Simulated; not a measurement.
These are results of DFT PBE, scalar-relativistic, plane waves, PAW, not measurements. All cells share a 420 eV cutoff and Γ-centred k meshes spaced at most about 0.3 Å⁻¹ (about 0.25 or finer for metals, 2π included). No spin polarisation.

Temperature and zero-point effects are left out.

Two relaxed structures of Nb2IN3:

A.

```xyz
6
Lattice="3.4244 0.0000 0.0000 0.0000 3.4244 0.0000 0.0000 0.0000 8.1766" Properties=species:S:1:pos:R:3 pbc="T T T"
Nb    1.7122    1.7122    7.2872
Nb    0.0000    0.0000    1.4009
I     0.0000    0.0000    5.2887
N     1.7122    0.0000    0.0956
N     0.0000    1.7122    0.0956
N     1.7122    1.7122    2.1851
```

B.

```xyz
6
Lattice="5.6208 0.0000 0.0000 -2.8104 4.8678 0.0000 0.0000 0.0000 2.8563" Properties=species:S:1:pos:R:3 pbc="T T T"
Nb    0.0000    3.2452    0.0000
Nb    2.8104    1.6226    0.0000
I     0.0000    0.0000    0.0000
N     2.8104    0.0000    1.4282
N    -1.4052    2.4339    1.4282
N     1.4052    2.4339    1.4282
```

Question: Which is lower in energy, and by how much?

Answer: B is lower, by 0.39 eV/atom. A has space group P4mm (No. 99), 16.0 Å³/atom and no gap on its mesh; B has space group P6/mmm (No. 191), 13.0 Å³/atom and no gap. Counting I or N atoms around Nb (for each partner element, those within 1.25 times its shortest distance or 1.15 times the sum of covalent radii, where it is the nearest in units of that sum or under 1.3; a plus sign parts groups by distance over the sum of covalent radii; a slash parts the counts of unlike sites), A has Nb 4+4/4+4+2 and B has Nb 6+3. B holds I–I chains (shortest 2.86 Å); in A the shortest I–I distance is 3.42 Å, near bonding range too. In A, Nb on its first site has 4 N at 1.98 Å, 1 N at 3.07 Å and 4 I at 3.14 Å; I is surrounded by 4 Nb at 3.14 Å, 4 I at 3.42 Å and 4 N at 3.44 Å; N on a site of symmetry 2mm has 2 Nb at 1.98 Å, 2 Nb at 2.15 Å, 4 N at 2.42 Å, 2 N at 2.70 Å, 4 N at 3.42 Å and 2 I at 3.44 Å; 2 more sites not described. In B, around Nb lie 6 N at 2.16 Å, 2 Nb at 2.86 Å, 3 Nb at 3.25 Å and 3 I at 3.25 Å; around I lie 2 I at 2.86 Å, 12 N at 3.15 Å and 6 Nb at 3.25 Å; around N lie 4 Nb at 2.16 Å, 6 N at 2.81–2.86 Å and 4 I at 3.15 Å. Both come from invented guesses.

No dispersion correction is applied, so the spacing and binding between layers, chains or molecules are poorly described (P4mm), and this can change margins and order among such cells. These runs have no spin–orbit coupling, which can matter for I. The zero gap of P4mm may come from the functional, which often closes small gaps. Cells relaxed within their symmetry can be saddle points.
